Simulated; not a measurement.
Computed with an electronic-structure code, DFT PBE, scalar-relativistic, plane waves, PAW. Cutoff 420 eV, Γ-centred meshes of about 0.25 Å⁻¹ or finer for metals and 0.3 Å⁻¹ for insulators (2π included), Gaussian smearing. No spin polarisation.

All energies are static (0 K, no zero-point motion).

Compare these two cells of SnTeS4, each relaxed at this level.

A.

```
CELL_PARAMETERS angstrom
3.90443 0.00000 0.00000
0.00000 3.90443 0.00000
0.00000 0.00000 8.90473
ATOMIC_POSITIONS crystal
Sn 0.00000 0.00000 0.30604
Te 0.50000 0.50000 0.68789
S 0.50000 0.50000 0.34986
S 0.00000 0.00000 0.66690
S 0.50000 0.50000 0.97961
S 0.00000 0.00000 0.00970
```

B.

```
CELL_PARAMETERS angstrom
6.54359 0.00000 0.00000
0.00000 3.76470 0.00000
-0.00634 0.00000 6.88868
ATOMIC_POSITIONS crystal
Sn 0.00000 0.00000 0.00000
Te 0.50000 0.50000 0.00000
S 0.32189 0.00000 0.77818
S 0.67811 0.00000 0.22182
S 0.15642 0.50000 0.21663
S 0.84358 0.50000 0.78337
```

Question: Which would you expect to be lower, and how large is the difference?

Answer: B is lower, by 272 meV/atom. A has space group P4mm (No. 99), 22.6 Å³/atom and no gap on its mesh; B has space group P2/m (No. 10), 28.3 Å³/atom and a gap of 0.82 eV. Counting S atoms around Sn and Te (those within 1.25 times the shortest such distance or 1.15 times the sum of covalent radii; a plus sign parts nearer from farther groups), A has Sn 5+1, Te 6 and B has Sn 6, Te 6. In A, around Sn lie 5 S at 2.64–2.79 Å and 1 S at 3.21 Å; Te is surrounded by 1 S at 2.60 Å, 4 S at 2.77 Å and 1 S at 3.01 Å; around S on its first site lie 4 Sn at 2.79 Å, 1 Te at 3.01 Å and 1 S at 3.30 Å; 3 more sites not described. In B, Sn has 6 S at 2.60–2.61 Å; around Te lie 6 S at 2.69–2.70 Å; around S on its first site lie 1 Sn at 2.60 Å and 2 Te at 2.69 Å; 1 more site not described. Both come from trial cells of a structure search.

No dispersion correction is applied, so the spacing and binding between layers, chains or molecules are poorly described (P2/m), and this can change margins and order among such cells. These runs have no spin–orbit coupling, which can matter for Te. Kohn–Sham gaps at this level usually fall short of measured ones. The missing spin–orbit coupling can work the other way here. With atoms moved at random, B came back. A had no clear such test and can be a saddle point.

Of two of the runs behind this (PBE cell relaxation; inputs of 6 atoms), the shorter needed 1.9 min of wall time and the longer 2.6 min, on one thread of Intel Xeon at 2.7 GHz. Launch command: `dft run input.yaml --threads 1 --pin off --max-ram 2560MiB --backend cpu --events-out ev --progress --plain --runs-dir out`. The hosts were shared with other jobs. The program was a development build.
